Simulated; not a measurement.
**YSi in the CrB-type structure**

Level of theory: DFT, PBE, scalar-relativistic, no spin polarisation; plane waves to 420 eV with PAW datasets, Γ-centred 10×10×8 mesh, 0.05 eV Gaussian smearing. The datasets are the program's generated set soft_2.

```
Y Si
1.0
     2.14082   -5.28607    0.00000
     2.14082    5.28607    0.00000
     0.00000    0.00000    3.83314
Y Si
2 2
Direct
  0.85939 0.14061 0.25000
  0.14061 0.85939 0.75000
  0.57594 0.42406 0.25000
  0.42406 0.57594 0.75000
```

The cell came from substitution into a structure type; whether the compound takes it is for experiment to say.

The cell is relaxed to zero pressure at this level.

The cell has space group Cmcm (read at 0.01 Å). In it the stress is 0.01, 0.00, -0.01, 0.00, 0.00, 0.00 GPa and the largest force component 0.000 eV/Å. Each change below starts from this cell, without further relaxation. Stress is in GPa, positive in compression, in the order xx, yy, zz, yz, xz, xy; energies are counted from the cell above and are free energies with the smearing's entropy, which match forces and stress in a metal.

Q: One atom was moved along a Cartesian axis, and these forces appeared. Which atom, and about how far?
| atom | Fx (eV/Å) | Fy | Fz |
| --- | --- | --- | --- |
| Y1 | 0.000 | 0.001 | 0.136 |
| Y2 | 0.000 | -0.020 | 0.433 |
| Si3 | 0.000 | -0.080 | -0.990 |
| Si4 | 0.000 | 0.100 | 0.420 |

A: Atom 3 (Si) is moved by 0.12 Å along z; the energy changes by 59.2 meV per cell.

Q: What happens when atom 3 (Si) is moved by 0.08 Å along y?

A: The energy changes by 25.2 meV per cell, and the force on it along the shift is -0.635 eV/Å (−F/u = 7.94 eV/Å²). Stress: -0.18, 0.62, 0.12, 0.00, 0.00, 0.00.
| atom | Fx (eV/Å) | Fy | Fz |
| --- | --- | --- | --- |
| Y1 | 0.000 | 0.250 | 0.000 |
| Y2 | 0.000 | 0.060 | 0.000 |
| Si3 | 0.000 | -0.635 | 0.000 |
| Si4 | 0.000 | 0.325 | 0.000 |
In a harmonic crystal the energy would rise by −½F·u = ½ × 7.94 × 0.08² eV = 25.4 meV, which matches.

Q: What stress follows from an engineering strain of -1 % in xy, atoms carried along?

A: 0.02, 0.01, 0.00, 0.00, 0.00, 0.64 GPa; the energy changes by 1.7 meV per cell.
```
atom  Fx (eV/Å)      Fy     Fz
  Y1      0.032   0.000  0.000
  Y2     -0.032   0.000  0.000
 Si3      0.007  -0.001  0.000
 Si4     -0.007   0.001  0.000
```
The change of the stress over the strain gives a clamped-atom stiffness of about 64 GPa for this component.
In a harmonic crystal the energy would rise by V(½Cε² − σ₀ε), with σ₀ the stress of the unstrained cell, = 1.7 meV, which matches.

Q: A single strain component, atoms carried along, gave the stress 0.02, 0.03, 0.05, -1.29, 0.00, 0.00. Which component, and about how large?

A: An engineering strain of 2 % in yz; the energy changes by 7.0 meV per cell.

Q: All atoms and the cell are disturbed at random:
```
CELL_PARAMETERS angstrom
2.14843 -5.29985 -0.02440
2.09261 5.27724 0.02297
-0.00128 0.01717 3.79103
ATOMIC_POSITIONS crystal
Y 0.86089 0.11989 0.24892
Y 0.11717 0.83465 0.78833
Si 0.58107 0.43533 0.21095
Si 0.44087 0.61013 0.75180
```
Give the energy change, the stress and the forces.

A: 517.7 meV per cell; stress 5.91, 2.28, 5.63, 0.23, -1.56, 0.35 GPa.
| atom | Fx (eV/Å) | Fy | Fz |
| --- | --- | --- | --- |
| Y1 | 1.104 | 1.016 | 0.123 |
| Y2 | 1.153 | -0.332 | -1.558 |
| Si3 | -1.055 | -0.201 | 1.868 |
| Si4 | -1.201 | -0.482 | -0.434 |

Q: All atoms and the cell are disturbed at random:
```xyz
4
Lattice="2.1959 -5.3133 -0.0434 2.1004 5.2746 0.0272 -0.0145 0.0256 3.7574" Properties=species:S:1:pos:R:3 pbc="T T T"
Y     2.1691   -3.8256    0.9362
Y     2.0668    3.8375    2.9265
Si    2.1676   -0.7764    0.8775
Si    2.1603    0.7383    2.7424
```
Give the energy change, the stress and the forces.

A: 164.7 meV per cell; stress 1.43, 1.33, 4.35, -0.21, 0.35, 0.97 GPa.
| atom | Fx (eV/Å) | Fy | Fz |
| --- | --- | --- | --- |
| Y1 | 0.271 | 0.261 | -0.402 |
| Y2 | 0.320 | -0.461 | -0.775 |
| Si3 | -0.266 | -0.602 | 0.570 |
| Si4 | -0.325 | 0.803 | 0.608 |

Run times: 7 timed runs behind this (PBE single point; inputs of 4 atoms) took 8.6 to 44 s of wall time each (median 20 s), on 2 threads of Arm Neoverse V2. Launch command: `dft run input.yaml --threads 2 --pin off --max-ram 2662MiB --backend cpu --events-out ev --progress --plain --runs-dir out`. The hosts were shared with other jobs. The program was a development build.
